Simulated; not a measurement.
Theory: DFT PBE, scalar-relativistic, plane waves, PAW. All cells share a 420 eV cutoff and Γ-centred k meshes spaced at most about 0.3 Å⁻¹ (about 0.25 or finer for metals, 2π included). No spin polarisation.

All energies are static (0 K, no zero-point motion).

Two relaxed structures of AlGa2N2:

A.

```xyz
5
Lattice="3.2435 0.0000 0.0000 -1.6218 2.8090 0.0000 0.0000 0.0000 8.7071" Properties=species:S:1:pos:R:3 pbc="T T T"
Al    0.0000    0.0000    4.3536
Ga    1.6218    0.9363    1.2833
Ga    0.0000    1.8727    7.4238
N     1.6218    0.9363    7.4373
N     0.0000    1.8727    1.2698
```

B.

```xyz
5
Lattice="1.6601 0.9584 6.9310 -1.6601 0.9584 6.9310 0.0000 -1.9169 6.9310" Properties=species:S:1:pos:R:3 pbc="T T T"
Al    0.0000    0.0000   10.3965
Ga    0.0000    0.0000    5.5561
Ga    0.0000    0.0000   15.2369
N     0.0000    0.0000    8.2250
N     0.0000    0.0000   12.5680
```

Problem. Which form is favoured at zero pressure, and by what margin per atom?

Solution. B is lower, by 86 meV/atom. A has space group P-3m1 (No. 164), 15.9 Å³/atom and no gap on its mesh; B has space group R-3m (No. 166), 13.2 Å³/atom and no gap. Counting N atoms around Al and Ga (those within 1.25 times the shortest such distance or 1.15 times the sum of covalent radii, 1.27 where that leaves under three; the shortest distance is added where it exceeds 1.18 times the sum of covalent radii), A has Al 6 from 3.6 Å, Ga 3 and B has Al 2, Ga 3. In A, around Al lie 6 Al at 3.24 Å, 6 Ga at 3.60 Å and 6 N at 3.61 Å; Ga has 3 N at 1.87 Å, 1 N at 2.55 Å, 9 Ga at 3.18–3.24 Å and 3 Al at 3.60 Å; around N lie 3 Ga at 1.87 Å, 1 Ga at 2.55 Å, 9 N at 3.16–3.24 Å and 3 Al at 3.61 Å. In B, Al has 2 N at 2.17 Å; Ga has 3 N at 1.92 Å; N is surrounded by 3 Ga at 1.92 Å and 1 Al at 2.17 Å. Both come from invented guesses.

No dispersion correction is applied, so the spacing and binding between layers, chains or molecules are poorly described (P-3m1, R-3m), and this can change margins and order among such cells. In P-3m1, R-3m an odd number of electrons in the primitive cell allows no gap without spin; a larger cell or a magnetic state could open one. Cells relaxed within their symmetry can be saddle points.
